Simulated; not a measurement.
## From a trial cell to the properties of YIr2Si2 in the ThCr2Si2-type structure

Method: PBE, scalar-relativistic; no spin polarisation; PAW, 420 eV, 10×10×10 k-mesh, Gaussian smearing of 0.05 eV; PAW files: the program's generated set soft_2.

The compound is reported in the structure type of the start.

The first cell:

```xyz
5
Lattice="-1.9859 1.9859 5.2008 1.9859 -1.9859 5.2008 1.9859 1.9859 -5.2008" Properties=species:S:1:pos:R:3 pbc="T T T"
Y     0.0000    0.0000    0.0000
Ir    0.0000    1.9859    2.6004
Ir    1.9859    0.0000    2.6004
Si    0.0000    0.0000    3.8902
Si    0.0000    0.0000    6.5114
```

The steps in volume:

| run | level | k-mesh | kind | V (Å³/atom) | P (GPa) | E − E(final) (meV/atom) | gap on the mesh (eV) |
| --- | --- | --- | --- | --- | --- | --- | --- |
| 1 | PBE | 10×10×10 | cell and atoms relaxed | 16.61 | 0.0 | 0.0 | metal |

The final structure (symmetry read at 0.01 Å). Symmetry: I4/mmm, No. 139, tetragonal system. Conventional cell: a = 4.081 Å, b = 4.081 Å, c = 9.975 Å, α = 90.00°, β = 90.00°, γ = 90.00°. Y (site symmetry 4/mmm) has 8 Si at 3.13 Å and 8 Ir at 3.22 Å as nearest neighbours. Ir (site symmetry -4m2) is surrounded by 4 Si at 2.41 Å. Si (site symmetry 4mm) is surrounded by 4 Ir at 2.41 Å and 1 Si at 2.43 Å. (Shells end 15 % past the nearest neighbour.)

```tsv
atom	site	symmetry	x	y	z
Y	2a	4/mmm	0.0000	0.0000	0.0000
Ir	4d	-4m2	0.0000	0.5000	0.2500
Si	4e	4mm	0.0000	0.0000	0.3784
```

- At the final geometry the gap, band path included, is zero (metallic).
- The equation of state gives B0 = 175 GPa and B0′ = 5.1.
- Against the elements' standard states, run alike and uncorrected, the formation energy is -1.08 eV/atom.
- The runs in the table took roughly 1.5 core-minutes.

**Reading the result.**

With 53 valence electrons in the calculation's cell and no magnetic order, the bands, two electrons each, can't all be full or empty: band theory demands a metal. (Only strong correlation, outside this picture, could make a Mott insulator of it.)

Spin–orbit coupling, which matters for such heavy elements, is left out. Spin polarisation wasn't tried.

Hardware for the timed runs behind this: 4 threads of Arm Neoverse V2. The hosts were shared, and the program was a development build.
